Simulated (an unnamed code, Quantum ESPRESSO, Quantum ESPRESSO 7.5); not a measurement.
# Ballistic transmission: Rh chain with a O atom bridging one bond

Wanted: the transmission near the Fermi level and the conductance of this junction: Rh chain with a O atom bridging one bond.

Calculated with Quantum ESPRESSO 7.5; plane-wave DFT, PBE, GBRV ultrasoft pseudopotentials (cross-check by the unnamed code with PAW datasets).

### Step 1. The structure

The cell holds 15 atoms: 14 Rh and 1 O. Cell: a = 7.500 Å, b = 7.500 Å, c = 32.400 Å, α = 90.0°, β = 90.0°, γ = 90.0°. Regions: left lead, 7 atoms (7 Rh); channel, 1 atom (1 O); right lead, 7 atoms (7 Rh). Vacuum lies along a and b. The structure is stacked along c, and the current runs across the ab planes.

This run has no spin polarisation, although Rh can carry a moment. A spin-polarised state was not tried and may lie lower.

### Step 2. Ground state

One periodic cell holds a stretch of lead, the junction and more lead; the atoms stay as built.

scf.in reads:

```
&control
  prefix = 'scf'
  outdir = './out'
  pseudo_dir = './pseudo'
  calculation = 'scf'
  tprnfor = .true.
/
&system
  ibrav = 0
  nat = 15
  ntyp = 2
  ecutwfc = 34
  ecutrho = 170
  occupations = 'smearing'
  smearing = 'mv'
  degauss = 0.01
/
&electrons
  conv_thr = 1e-07
  mixing_beta = 0.25
  electron_maxstep = 120
  mixing_mode = 'local-TF'
/
ATOMIC_SPECIES
  Rh  102.9055  rh_pbe_v1.4.uspp.F.UPF
  O   15.9990  o_pbe_v1.2.uspp.F.UPF
CELL_PARAMETERS angstrom
  7.50000000000000 0.00000000000000 0.00000000000000
  0.00000000000000 7.50000000000000 0.00000000000000
  0.00000000000000 0.00000000000000 32.40000000000000
ATOMIC_POSITIONS crystal
  Rh  0.500000000000 0.500000000000 0.000000000000
  Rh  0.500000000000 0.500000000000 0.070987654321
  Rh  0.500000000000 0.500000000000 0.141975308642
  Rh  0.500000000000 0.500000000000 0.212962962963
  Rh  0.500000000000 0.500000000000 0.283950617284
  Rh  0.500000000000 0.500000000000 0.354938271605
  Rh  0.500000000000 0.500000000000 0.425925925926
  O   0.644745684000 0.500000000000 0.464506172840
  Rh  0.500000000000 0.500000000000 0.503086419753
  Rh  0.500000000000 0.500000000000 0.574074074074
  Rh  0.500000000000 0.500000000000 0.645061728395
  Rh  0.500000000000 0.500000000000 0.716049382716
  Rh  0.500000000000 0.500000000000 0.787037037037
  Rh  0.500000000000 0.500000000000 0.858024691358
  Rh  0.500000000000 0.500000000000 0.929012345679
K_POINTS automatic
  1 1 3 0 0 0
```

Command:

```
OMP_NUM_THREADS=1 mpirun -n 4 pw.x -nk 1 -in scf.in > scf.out
```

The log of the run:

```text
Program PWSCF v.7.5 starts
[citation notice left out]

     Parallel version (MPI & OpenMP), running on       4 processor cores
     Number of MPI processes:                 4
     Threads/MPI process:                     1

     MPI processes distributed on     1 nodes
[...]
Current dimensions of program PWSCF are:
     Max number of different atomic species (ntypx) = 10
     Max number of k-points (npk) =  40000
     Max angular momentum in pseudopotentials (lmaxx) =  4
     Message from routine setup:
     using ibrav=0 with symmetry is DISCOURAGED, use correct ibrav instead

     R & G space division:  proc/nbgrp/npool/nimage =       4
     Subspace diagonalization in iterative solution of the eigenvalue problem:
     a serial algorithm will be used

     Parallelization info
     --------------------
     sticks:   dense  smooth     PW     G-vecs:    dense   smooth      PW
     Min         677     544    138               115079    82332   10476
     Max         678     545    139               115104    82345   10487
     Sum        2709    2177    553               460347   329347   41923

     Using Slab Decomposition

     bravais-lattice index     =            0
     lattice parameter (alat)  =      14.1729  a.u.
     unit-cell volume          =   12298.8396 (a.u.)^3
     number of atoms/cell      =           15
     number of atomic types    =            2
     number of electrons       =       216.00
     number of Kohn-Sham states=          130
     kinetic-energy cutoff     =      34.0000  Ry
     charge density cutoff     =     170.0000  Ry
     scf convergence threshold =      1.0E-07
     mixing beta               =       0.2500
     number of iterations used =            8  local-TF  mixing
     Exchange-correlation= SLA  PW   PBE  PBE
                           (   1   4   3   4   0   0   0)

     celldm(1)=  14.172946  celldm(2)=   0.000000  celldm(3)=   0.000000
     celldm(4)=   0.000000  celldm(5)=   0.000000  celldm(6)=   0.000000

     crystal axes: (cart. coord. in units of alat)
               a(1) = (   1.000000   0.000000   0.000000 )
               a(2) = (   0.000000   1.000000   0.000000 )
               a(3) = (   0.000000   0.000000   4.320000 )

     reciprocal axes: (cart. coord. in units 2 pi/alat)
               b(1) = (  1.000000  0.000000  0.000000 )
               b(2) = (  0.000000  1.000000  0.000000 )
               b(3) = (  0.000000  0.000000  0.231481 )

     PseudoPot. # 1 for Rh read from file:
     ./pseudo/rh_pbe_v1.4.uspp.F.UPF
     Pseudo is Ultrasoft + core correction, Zval = 15.0
     Generated by new atomic code, or converted to UPF format
     Using radial grid of  969 points,  7 beta functions with:
                l(1) =   0
                l(2) =   0
                l(3) =   1
                l(4) =   1
                l(5) =   2
                l(6) =   2
                l(7) =   2
     Q(r) pseudized with  8 coefficients,  rinner =    1.200   1.200   1.200
                                                       1.200   1.200

     PseudoPot. # 2 for O  read from file:
     ./pseudo/o_pbe_v1.2.uspp.F.UPF
     Pseudo is Ultrasoft + core correction, Zval =  6.0
     Generated by new atomic code, or converted to UPF format
     Using radial grid of  737 points,  5 beta functions with:
                l(1) =   0
                l(2) =   0
                l(3) =   1
                l(4) =   1
                l(5) =   2
     Q(r) pseudized with  8 coefficients,  rinner =    0.900   0.900   0.900
                                                       0.900   0.900

     atomic species   valence    mass     pseudopotential
     Rh               15.00   102.90550     Rh( 1.00)
     O                 6.00    15.99900     O ( 1.00)

      2 Sym. Ops. (no inversion) found

   Cartesian axes

     site n.     atom                  positions (alat units)
         1        Rh     tau(   1) = (   0.5000000   0.5000000   0.0000000  )
         2        Rh     tau(   2) = (   0.5000000   0.5000000   0.3066667  )
         3        Rh     tau(   3) = (   0.5000000   0.5000000   0.6133333  )
         4        Rh     tau(   4) = (   0.5000000   0.5000000   0.9200000  )
         5        Rh     tau(   5) = (   0.5000000   0.5000000   1.2266667  )
         6        Rh     tau(   6) = (   0.5000000   0.5000000   1.5333333  )
         7        Rh     tau(   7) = (   0.5000000   0.5000000   1.8400000  )
         8        O      tau(   8) = (   0.6447457   0.5000000   2.0066667  )
         9        Rh     tau(   9) = (   0.5000000   0.5000000   2.1733333  )
        10        Rh     tau(  10) = (   0.5000000   0.5000000   2.4800000  )
        11        Rh     tau(  11) = (   0.5000000   0.5000000   2.7866667  )
        12        Rh     tau(  12) = (   0.5000000   0.5000000   3.0933333  )
        13        Rh     tau(  13) = (   0.5000000   0.5000000   3.4000000  )
        14        Rh     tau(  14) = (   0.5000000   0.5000000   3.7066667  )
        15        Rh     tau(  15) = (   0.5000000   0.5000000   4.0133333  )

     number of k points=     2  Marzari-Vanderbilt smearing, width (Ry)=  0.0100
                       cart. coord. in units 2pi/alat
        k(    1) = (   0.0000000   0.0000000   0.0000000), wk =   0.6666667
        k(    2) = (   0.0000000   0.0000000   0.0771605), wk =   1.3333333

     Dense  grid:   460347 G-vectors     FFT dimensions: (  60,  60, 256)

     Smooth grid:   329347 G-vectors     FFT dimensions: (  54,  54, 240)

     Estimated max dynamical RAM per process >     765.81 MB

     Estimated total dynamical RAM >       2.99 GB

     Initial potential from superposition of free atoms

     starting charge     208.9986, renormalised to     216.0000

     negative rho (up, down):  7.613E-01 0.000E+00
     Starting wfcs are  172 randomized atomic wfcs

     total cpu time spent up to now is        4.4 secs

     per-process dynamical memory:   167.8 Mb

     Self-consistent Calculation

     iteration #  1     ecut=    34.00 Ry     beta= 0.25
     Davidson diagonalization with overlap
     ethr =  1.00E-02,  avg # of iterations =  2.0

     negative rho (up, down):  8.745E-01 0.000E+00

     total cpu time spent up to now is       14.9 secs

     total energy              =   -2425.25395566 Ry
     estimated scf accuracy    <     109.90416608 Ry

     iteration #  2     ecut=    34.00 Ry     beta= 0.25
[...]
negative rho (up, down):  1.008E+00 0.000E+00

[...]
total energy              =   -2425.64238167 Ry
     estimated scf accuracy    <       8.25386088 Ry

[...]
iteration # 11     ecut=    34.00 Ry     beta= 0.25
[...]
negative rho (up, down):  8.022E-01 0.000E+00

[...]
total energy              =   -2425.41401161 Ry
     estimated scf accuracy    <       0.06308810 Ry

     iteration # 12     ecut=    34.00 Ry     beta= 0.25
[...]
negative rho (up, down):  7.728E-01 0.000E+00

[...]
total energy              =   -2425.41297166 Ry
     estimated scf accuracy    <       0.00296679 Ry

     iteration # 13     ecut=    34.00 Ry     beta= 0.25
[...]
negative rho (up, down):  7.607E-01 0.000E+00

[...]
total energy              =   -2425.41275149 Ry
     estimated scf accuracy    <       0.00137116 Ry

     iteration # 14     ecut=    34.00 Ry     beta= 0.25
[...]
negative rho (up, down):  7.498E-01 0.000E+00

[...]
total energy              =   -2425.41247460 Ry
     estimated scf accuracy    <       0.00082043 Ry

[...]
iteration # 19     ecut=    34.00 Ry     beta= 0.25
[...]
negative rho (up, down):  7.393E-01 0.000E+00

[...]
total energy              =   -2425.41224999 Ry
     estimated scf accuracy    <       0.00008265 Ry

     iteration # 20     ecut=    34.00 Ry     beta= 0.25
[...]
negative rho (up, down):  7.394E-01 0.000E+00

[...]
total energy              =   -2425.41225620 Ry
     estimated scf accuracy    <       0.00002730 Ry

     iteration # 21     ecut=    34.00 Ry     beta= 0.25
[...]
negative rho (up, down):  7.394E-01 0.000E+00

[...]
total energy              =   -2425.41225792 Ry
     estimated scf accuracy    <       0.00000234 Ry

     iteration # 22     ecut=    34.00 Ry     beta= 0.25
[...]
negative rho (up, down):  7.394E-01 0.000E+00

[...]
total energy              =   -2425.41225822 Ry
     estimated scf accuracy    <       0.00000185 Ry

     iteration # 23     ecut=    34.00 Ry     beta= 0.25
[...]
negative rho (up, down):  7.394E-01 0.000E+00

[...]
total energy              =   -2425.41225863 Ry
     estimated scf accuracy    <       0.00000068 Ry

     iteration # 24     ecut=    34.00 Ry     beta= 0.25
[...]
negative rho (up, down):  7.394E-01 0.000E+00

[...]
total energy              =   -2425.41225870 Ry
     estimated scf accuracy    <       0.00000074 Ry

     iteration # 25     ecut=    34.00 Ry     beta= 0.25
[...]
negative rho (up, down):  7.394E-01 0.000E+00

[...]
total energy              =   -2425.41225870 Ry
     estimated scf accuracy    <       0.00000013 Ry

     iteration # 26     ecut=    34.00 Ry     beta= 0.25
[...]
negative rho (up, down):  7.394E-01 0.000E+00

[...]
End of self-consistent calculation

          k = 0.0000 0.0000 0.0000 ( 41097 PWs)   bands (ev):

   -50.3987 -49.9600 -49.7456 -49.6619 -49.5603 -49.3975 -49.2306 -49.0579
   -48.8951 -48.7045 -48.6464 -48.5323 -48.4835 -48.4644 -48.4227 -48.2673
   -48.2045 -48.1366 -47.8696 -47.8661 -47.8597 -47.8507 -47.8475 -47.8265
   -47.8102 -47.8097 -47.7709 -47.7699 -47.7516 -47.7389 -47.7379 -47.7242
   -47.7102 -47.7093 -47.6929 -47.6813 -47.6705 -47.6686 -47.6499 -47.6497
   -47.5882 -47.5877 -23.3152 -10.5626 -10.0469  -9.4771  -7.8148  -7.5968
    -7.1664  -6.7197  -6.3323  -6.0668  -6.0552  -5.9636  -5.9355  -5.7547
    -5.7122  -5.5529  -5.4559  -5.3983  -5.3883  -5.2154  -4.9036  -4.8447
    -4.7152  -4.5336  -4.1477  -4.1456  -4.0690  -4.0044  -3.8136  -3.7885
    -3.7856  -3.7436  -3.6623  -3.6552  -3.6180  -3.5997  -3.5231  -3.5207
    -3.4472  -3.3999  -3.3410  -3.3030  -3.2915  -3.2716  -3.2375  -3.1678
    -3.1493  -3.0837  -3.0784  -3.0190  -2.9557  -2.9418  -2.9384  -2.9245
    -2.8575  -2.8513  -2.8255  -2.7488  -2.7350  -2.7340  -2.6341  -2.6316
    -2.5744  -2.5686  -2.5320  -2.5296  -2.5220  -2.4428  -2.2499  -2.2406
    -2.1476  -1.9867  -1.9637  -1.8836  -1.7298  -1.5780  -1.5283  -1.5249
    -1.4999  -1.3745  -1.3305  -0.4495  -0.4107   0.4498   0.7750   0.8864
     1.0667   1.1600

          k = 0.0000 0.0000 0.0772 ( 41134 PWs)   bands (ev):

   -50.3988 -49.9605 -49.7431 -49.6710 -49.5496 -49.4087 -49.2196 -49.0670
   -48.8867 -48.7303 -48.6029 -48.5324 -48.5205 -48.4835 -48.3745 -48.2921
   -48.1921 -48.1392 -47.8691 -47.8662 -47.8593 -47.8509 -47.8477 -47.8267
   -47.8104 -47.8099 -47.7708 -47.7698 -47.7514 -47.7389 -47.7378 -47.7241
   -47.7100 -47.7094 -47.6932 -47.6816 -47.6704 -47.6687 -47.6500 -47.6496
   -47.5882 -47.5878 -23.3152 -10.5628 -10.0470  -9.4771  -7.8243  -7.5668
    -7.2082  -6.7190  -6.2056  -6.0707  -6.0661  -5.9520  -5.9498  -5.8251
    -5.7814  -5.6808  -5.5224  -5.3518  -5.2411  -5.0638  -4.9421  -4.8973
    -4.5529  -4.5068  -4.4289  -4.1660  -4.1521  -4.0348  -3.9460  -3.6953
    -3.6609  -3.6557  -3.6137  -3.6103  -3.5705  -3.5424  -3.5018  -3.4598
    -3.4236  -3.4064  -3.3415  -3.3284  -3.2821  -3.2814  -3.2635  -3.2609
    -3.1978  -3.1349  -3.1338  -3.0589  -3.0293  -3.0223  -2.9560  -2.8796
    -2.8740  -2.8074  -2.7544  -2.7158  -2.6692  -2.6660  -2.6311  -2.6125
    -2.5965  -2.5585  -2.5583  -2.5295  -2.5290  -2.3798  -2.3344  -2.2790
    -2.1835  -1.9502  -1.8783  -1.8473  -1.7897  -1.6855  -1.5876  -1.5615
    -1.4505  -1.3557  -1.1356  -0.7418  -0.1768   0.3357   0.8892   0.8992
     1.0794   1.1131

     the Fermi energy is    -2.4919 ev

!    total energy              =   -2425.41225865 Ry
     estimated scf accuracy    <       0.00000009 Ry
     smearing contrib. (-TS)   =       0.00459839 Ry
     internal energy E=F+TS    =   -2425.41685704 Ry

     The total energy is F=E-TS. E is the sum of the following terms:
     one-electron contribution =   -3395.87184489 Ry
     hartree contribution      =    1713.82573896 Ry
     xc contribution           =    -424.38189741 Ry
     ewald contribution        =    -318.98885369 Ry

     convergence has been achieved in  26 iterations

     negative rho (up, down):  7.394E-01 0.000E+00

     Forces acting on atoms (cartesian axes, Ry/au):

     atom    1 type  1   force =    -0.00035305    0.00000000    0.00794825
     atom    2 type  1   force =     0.00033396    0.00000000   -0.00779854
     atom    3 type  1   force =     0.00090717    0.00000000    0.00369923
     atom    4 type  1   force =     0.00011955    0.00000000    0.00121371
     atom    5 type  1   force =    -0.00568590    0.00000000    0.00003889
     atom    6 type  1   force =     0.01028084    0.00000000   -0.02171026
     atom    7 type  1   force =    -0.18326932    0.00000000   -0.25991475
     atom    8 type  2   force =     0.35534069    0.00000000    0.00000157
     atom    9 type  1   force =    -0.18327246    0.00000000    0.25993110
     atom   10 type  1   force =     0.01028044    0.00000000    0.02172999
     atom   11 type  1   force =    -0.00569007    0.00000000   -0.00003811
     atom   12 type  1   force =     0.00012058    0.00000000   -0.00123196
     atom   13 type  1   force =     0.00090872    0.00000000   -0.00372525
     atom   14 type  1   force =     0.00033244    0.00000000    0.00778869
     atom   15 type  1   force =    -0.00035360    0.00000000   -0.00793255

     Total force =     0.574511     Total SCF correction =     0.001000

[...]
=------------------------------------------------------------------------------=
   JOB DONE.
=------------------------------------------------------------------------------=
```

The job ended after 4 min (4 MPI ranks of Arm Neoverse V2, shared host; peak memory 3 GiB).

Read from the output:

- free energy: -32999.4149 eV
- Fermi energy: -2.492 eV

The program's own clock; routines nest. Time by routine:

```tsv
routine	wall time (s)	calls
PWSCF	237.1	1
electrons	230.2	1
c_bands	153.2	26
cegterg	149.5	52
h_psi	89.55	189
fftw	65.75	35582
vloc_psi	56.77	189
sum_band	42.37	26
calbec	24.8	249
newd	19.88	27
h_psi:calbec	16.16	189
add_vuspsi	15.87	189
s_psi	15.84	189
mix_rho	13.48	26
```

The run needed 26 iterations to bring the estimated error under 1e-07 Ry; the largest force on any atom, held or free, is 9.14 eV/Å.

[end of part 1 of 5]

[Logs are printed without paths, hosts, clocks, repeated set-up lines and the standing remarks that a program may print on its own settings, such as how far it seeks lower states.]

[Hosts, paths, dates, database ids (printed as entryN), source tags and the programs' standing remarks are cut or masked in the printed files.]

[Maps of the electrostatic potential energy from the unnamed code leave out the sawtooth potential of an applied field or a dipole correction, so their vacuum need not be flat; planar profiles and work functions include it.]
